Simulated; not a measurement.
# TiO under strain — coordination and ¹⁷O quadrupole coupling

Cell: a COD entry, relaxed with PBE at fixed cell and then changed (z compressed by 3 %, ions relaxed).

```xyz
10
Lattice="4.6700 -2.0710 0.0000 4.6700 2.0710 0.0000 -1.7636 0.0000 5.4156" Properties=species:S:1:pos:R:3 pbc="T T T"
Ti   -0.8818    0.0000    2.7078
Ti    2.8559    0.0000    0.9437
Ti    4.7206    0.0000    4.4719
Ti    2.0651    0.0000    3.6497
Ti    5.5113    0.0000    1.7659
O     0.9810    0.0000    1.8324
O     6.5954    0.0000    3.5832
O     0.1287    0.0000    4.5097
O     7.4478    0.0000    0.9059
O     4.6700    0.0000    0.0000
```

Atom numbers follow the list; atoms alike are taken as one site, whose name carries the number of the first.

Method: Kohn–Sham DFT, PBE, plane waves and PAW, scalar-relativistic, collinear spin, 420 eV cutoff, Γ-centred 10×10×7 k-points, Fermi–Dirac smearing 0.05 eV. Start moments as typed (μB): 2 on each Ti, none on the rest.

Q(¹⁷O) = -25.58 mb.

Task: Order the O environments from the weakest to the strongest quadrupole coupling.
A. O6: 5 Ti at 2.06–2.12 Å
B. O8: 5 Ti at 2.07–2.12 Å
C. O10: 4 Ti at 1.96–2.04 Å

Result: B (0.220 MHz, η = 0.69), A (0.972 MHz, η = 0.74), C (1.73 MHz, η = 0.72).

The run finds no gap above 0.1 eV (a metal, or nearly one), so the gradients can move by 10 % or more with the k-mesh. Semilocal functionals can leave a metal where correlation in the d or f shell opens a gap in the real compound, and that would change the values at and beside Ti. At this changed cell the PBE pressure is 7 GPa. The start moments die out, and the run ends without spin.

Timing: the run behind this (10 atoms in its input) took 98 s of wall time on 4 threads of Intel Xeon 6975P-C (Granite Rapids), with a peak memory of 2.2 GiB. The command was `dft run input.yaml --threads 4 --pin off --max-ram 8192MiB --backend cpu --events-out ev --progress --plain --runs-dir out`. The host was shared with other jobs. The program was a development build.
